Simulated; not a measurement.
This input for ZrSi2 in the MoSi2-type structure was spoiled on purpose:

```yaml
crystal:
  lattice:
    - [-1.6438588907, 1.6438588907, 4.5852081499]
    - [1.6438588907, -1.6438588907, 4.5852081499]
    - [1.6438588907, 1.6438588907, -4.5852081499]
  atoms:
    - { symbol: Zr, position: [0.0, 0.0, 0.0] }
    - { symbol: Si, position: [0.3100427431, 0.3100427431, 0.0] }
    - { symbol: Si, position: [0.6899572569, 0.6899572569, 0.0] }
basis:
  ecutwfc: 420
  ecutrho_ratio: 0
kpoints:
  mp_grid: { grid: [14, 14, 14] }
hamiltonian:
  xc: pbe
scf:
  occupations: { method: gaussian, width: 0.05 }
  max_iter: 50
output:
  forces: true
  stress: true
```

Launched as:
```sh
dft run input.yaml --threads 2 --pin off --max-ram 2662MiB --backend cpu --events-out ev --progress --plain --runs-dir out
```

**Question.** What is wrong with it?

**Answer.** A density cutoff under the waves'. Against the sound input: basis.ecutrho_ratio: 4 → 0 (the cap on iterations is only a precaution).

What the program printed:

```
Error: invalid value for `basis.ecutrho_ratio`: must be in [1, 1024]; got 0
```

The input was refused before any iteration. Cost: 0.06 s on 2 threads of Arm Neoverse V1, with other jobs on the host, peak memory 0.074 GiB. The run before the change (PBE, 420 eV, 14×14×14 mesh) gave:

| run | P (GPa) | gap on the mesh (eV) | cell moment (μB) | largest force component (eV/Å) |
| --- | --- | --- | --- | --- |
| sound | 0.0 | metal | – | 0.002 |

The start was a prototype's sites filled with these elements. The Crystallography Open Database lists the compound in space group Cmcm, so this is a trial structure.
